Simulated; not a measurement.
Theory: DFT PBE, scalar-relativistic, plane waves, PAW. Settings: cutoff 420 eV, Γ-centred meshes spaced at most about 0.3 Å⁻¹, and about 0.25 Å⁻¹ or finer for metals (2π included), Gaussian smearing. No spin polarisation.

Each guess is relaxed in cell and atoms at zero pressure, on a coarse mesh first where it starts far from rest and then on a converged one. The steps can't lower the symmetry of the start, but it can rise. Energies are static (0 K, no zero-point motion).

Two unrelaxed guesses for Ta4O:

A.

```cif
data_structure
_symmetry_space_group_name_H-M 'P6/mmm'
_symmetry_Int_Tables_number 191
_cell_length_a 3.7197
_cell_length_b 3.7197
_cell_length_c 6.5481
_cell_angle_alpha 90.000
_cell_angle_beta 90.000
_cell_angle_gamma 120.000
_cell_volume 78.46
loop_
_atom_site_label
_atom_site_type_symbol
_atom_site_symmetry_multiplicity
_atom_site_Wyckoff_symbol
_atom_site_fract_x
_atom_site_fract_y
_atom_site_fract_z
_atom_site_occupancy
Ta1 Ta 4 h 0.33333 0.66667 0.76533 1
O1 O 1 a 0.00000 0.00000 0.00000 1
```

B.

```cif
data_structure
_symmetry_space_group_name_H-M 'P6/mmm'
_symmetry_Int_Tables_number 191
_cell_length_a 4.8262
_cell_length_b 4.8262
_cell_length_c 3.5968
_cell_angle_alpha 90.000
_cell_angle_beta 90.000
_cell_angle_gamma 120.000
_cell_volume 72.55
loop_
_atom_site_label
_atom_site_type_symbol
_atom_site_symmetry_multiplicity
_atom_site_Wyckoff_symbol
_atom_site_fract_x
_atom_site_fract_y
_atom_site_fract_z
_atom_site_occupancy
Ta1 Ta 3 g 0.50000 0.00000 0.50000 1
Ta2 Ta 1 a 0.00000 0.00000 0.00000 1
O1 O 1 b 0.00000 0.00000 0.50000 1
```

Problem. Where do they end, and which end is lower?

Solution. B ends lower, by 0.83 eV/atom. A: P6/mmm at 15.7 Å³/atom → P6/mmm at 19.9 Å³/atom; B: P6/mmm at 14.5 Å³/atom → P6/mmm at 18.9 Å³/atom. Counting Ta atoms around O (those within 1.25 times the shortest such distance or 1.15 times the sum of covalent radii; a plus sign parts nearer from farther groups; the shortest distance is added where it is long for a bond), the end of A has O 12 from 3.0 Å and the end of B has O 2+6. End of A. Conventional cell: a = 4.611 Å, c = 5.399 Å. Ta has 5 Ta at 2.66–2.74 Å and 3 O at 2.99 Å; O has 12 Ta at 2.99 Å. End of B. Conventional cell: a = 5.373 Å, c = 3.784 Å. Ta on a site of symmetry mmm has 2 O at 2.69 Å, 4 Ta at 2.69 Å and 4 Ta at 3.29 Å; Ta on a site of symmetry 6/mmm is surrounded by 2 O at 1.89 Å and 12 Ta at 3.29 Å; around O lie 2 Ta at 1.89 Å and 6 Ta at 2.69 Å.

Cells without such a test can be saddle points. Shaken at random and relaxed again, the end of B falls into a cell with space group C2/m (No. 12), 1.22 eV/atom lower and the lowest form computed, so it is a saddle point or a shallow minimum. Even the lowest of the cells shown lies +0.53 eV/atom against the elements. Spin–orbit coupling, which can matter for Ta, is left out. Some types were kept out of the candidates beforehand, so the set may lack a known form.
